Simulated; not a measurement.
Sn3GeO4 on the sites of the litharge structure (relaxed group Pmm2): a band-structure calculation (PBE). The cell was relaxed beforehand with r2SCAN+rVV10.

Input file:
```yaml
crystal:
  lattice:
    - [3.8557069179, 0.0, 0.0]
    - [0.0, 7.2178213955, 0.0]
    - [0.0, 0.0, 4.6893105831]
  atoms:
    - { symbol: Sn, position: [0.5, 0.7559854728, 0.7555525984] }
    - { symbol: Ge, position: [0.0, 0.0, 0.2164589364] }
    - { symbol: O, position: [0.5, 0.0, 0.0280128345] }
    - { symbol: O, position: [0.0, 0.7624210668, -0.0060767822] }
    - { symbol: Sn, position: [0.5, 0.2440145272, 0.7555525984] }
    - { symbol: Sn, position: [0.0, 0.5, 0.2482087987] }
    - { symbol: O, position: [0.5, 0.5, 0.0083677982] }
    - { symbol: O, position: [0.0, 0.2375789332, -0.0060767822] }
kpoints:
  mp_grid: { grid: [6, 4, 6] }
  band_path:
    path:
      - [[0.0, 0.0, 0.0], [0.5, 0.0, 0.0], [0.5, 0.5, 0.0], [0.0, 0.5, 0.0], [0.0, 0.0, 0.0], [0.0, 0.0, 0.5], [0.5, 0.0, 0.5], [0.5, 0.5, 0.5], [0.0, 0.5, 0.5], [0.0, 0.0, 0.5]]
      - [[0.5, 0.0, 0.0], [0.5, 0.0, 0.5]]
      - [[0.0, 0.5, 0.0], [0.0, 0.5, 0.5]]
      - [[0.5, 0.5, 0.0], [0.5, 0.5, 0.5]]
    npoints: 10
hamiltonian:
  xc: pbe
scf:
  occupations: { method: fermi_dirac, width: 0.02 }
  n_extra_bands: 6
output:
  forces: true
  stress: true
  eigenvalues: true
```

Command: `dft run input.yaml --threads 2 --pin off --max-ram 29491MiB --backend cpu --events-out ev --progress --plain --runs-dir out`. It took 25 s on 2 threads of AMD EPYC 7R13 Processor (Zen 3), on a shared host; peak host memory 0.75 GiB.

What the program printed (shortened):
```
scf.n_extra_bands = 6 over 40 filled bands (N_el = 80.0): the run solves 46 bands
Pseudopotential: Sn, paw, valence charge 14, recommended cutoff 420 eV (normal)
Pseudopotential: Ge, paw, valence charge 14, recommended cutoff 420 eV (normal)
Pseudopotential: O, paw, valence charge 6, recommended cutoff 420 eV (normal)
Functional definition: PBE
Crystal: 8 atoms, lattice volume = 130.503 Å³
Basis set: ecut = 420 eV, 2555 PW (Γ)
Symmetry: 4 space group operations
Space group: Pmm2 (ITA 25)
k-points: 48 of 144 (time reversal used)
preconditioner: auto → Resta (q_TF=auto, 2.515 Å⁻¹)  ε∞=3.6  [insulator: Δε(μ)=0.134 eV  σ=0.020 eV  ℏωp=29.1 eV]
Free energy (F): -24636.966641 eV
Internal energy: -24636.966520 eV  (E = F + TS)
E sigma→0 (E₀):  -24636.966581 eV
Entropy (-TS):   -0.000121 eV (-0.015 meV/atom)
Fermi energy:    10.155215 eV
--- Forces (eV/Å), atoms counted from 1 ---
  atom   1  Sn      0.00000    -0.00739    -0.50883
  atom   2  Ge      0.00000      0.00000      0.46220
  atom   3  O       0.00000      0.00000      0.15721
  atom   4  O       0.00000    -0.05706    -0.04824
  atom   5  Sn      0.00000      0.00739    -0.50883
  atom   6  Sn      0.00000      0.00000      0.45049
  atom   7  O       0.00000      0.00000      0.04428
  atom   8  O       0.00000      0.05706    -0.04824
--- Stress (GPa, compression-positive) ---
        5.881157       0.000000       0.000000
        0.000000       6.138694       0.000000
        0.000000       0.000000       4.783699
  P = ⅓ Tr σ = 5.6012 GPa (56.012 kbar)
```

Levels along the path, in eV from the valence top (v1 is the last filled band, c1 the first empty one):

| point | distance (1/Å) | v3 | v2 | v1 | c1 | c2 |
| --- | --- | --- | --- | --- | --- | --- |
| Γ | 0.00 | -2.70 | -2.56 | -0.11 | 2.37 | 2.81 |
| · | 0.41 | -2.48 | -2.27 | -0.71 | 1.66 | 2.05 |
| X | 0.81 | -2.43 | -2.00 | -1.71 | 0.12 | 0.20 |
| · | 1.03 | -2.62 | -2.18 | -2.05 | 0.78 | 0.89 |
| S | 1.25 | -2.42 | -2.37 | -2.34 | 1.73 | 2.16 |
| · | 1.66 | -2.79 | -0.76 | -0.62 | 2.04 | 2.04 |
| Y | 2.06 | -3.65 | -0.31 | -0.21 | 2.55 | 3.09 |
| · | 2.28 | -3.29 | -1.37 | -0.01 | 2.62 | 2.89 |
| Γ | 2.50 | -2.70 | -2.56 | -0.11 | 2.37 | 2.81 |
| · | 2.84 | -2.15 | -2.07 | -0.58 | 1.76 | 2.70 |
| Z | 3.17 | -2.21 | -1.67 | -1.59 | 1.66 | 2.57 |
| · | 3.58 | -2.09 | -1.87 | -1.47 | 1.30 | 2.72 |
| U | 3.98 | -2.35 | -1.69 | -1.68 | 2.43 | 2.52 |
| · | 4.20 | -2.36 | -1.78 | -1.75 | 2.58 | 2.63 |
| R | 4.42 | -2.02 | -2.01 | -1.97 | 2.70 | 2.96 |
| · | 4.83 | -2.03 | -1.81 | -1.81 | 1.80 | 1.89 |
| T | 5.23 | -1.88 | -1.72 | -1.39 | 1.61 | 1.82 |
| · | 5.45 | -2.09 | -1.76 | -1.50 | 1.94 | 2.16 |
| Z | 5.67 | -2.21 | -1.67 | -1.59 | 1.66 | 2.57 |
| X | 5.67 | -2.43 | -2.00 | -1.71 | 0.12 | 0.20 |
| · | 5.94 | -2.41 | -2.18 | -2.05 | 0.73 | 0.80 |
| · | 6.27 | -2.35 | -1.71 | -1.70 | 2.33 | 2.41 |
| U | 6.34 | -2.35 | -1.69 | -1.68 | 2.43 | 2.52 |
| Y | 6.34 | -3.65 | -0.31 | -0.21 | 2.55 | 3.09 |
| · | 6.54 | -3.56 | -0.48 | -0.34 | 2.40 | 2.82 |
| · | 6.88 | -2.38 | -1.31 | -1.11 | 1.73 | 1.93 |
| T | 7.01 | -1.88 | -1.72 | -1.39 | 1.61 | 1.82 |
| S | 7.01 | -2.42 | -2.37 | -2.34 | 1.73 | 2.16 |
| · | 7.14 | -2.36 | -2.33 | -2.29 | 1.74 | 2.15 |
| · | 7.48 | -2.07 | -2.06 | -2.02 | 2.23 | 2.51 |
| R | 7.68 | -2.02 | -2.01 | -1.97 | 2.70 | 2.96 |

PBE gives an indirect gap of 0.12 eV, from Y–Γ (0.40 of the way from Y) to X; the least direct gap is 1.84 eV at X. The gap is the least over the mesh and the extra points. The mean pressure at these positions is +5.60 GPa, compression counted positive. The largest force is 0.51 eV/Å.

The calculation is spin-unpolarised, and the structure need not be a phase that has been made.

No spin-orbit coupling is included; it can move band edges with weight on the heavy atoms by tenths of an eV.
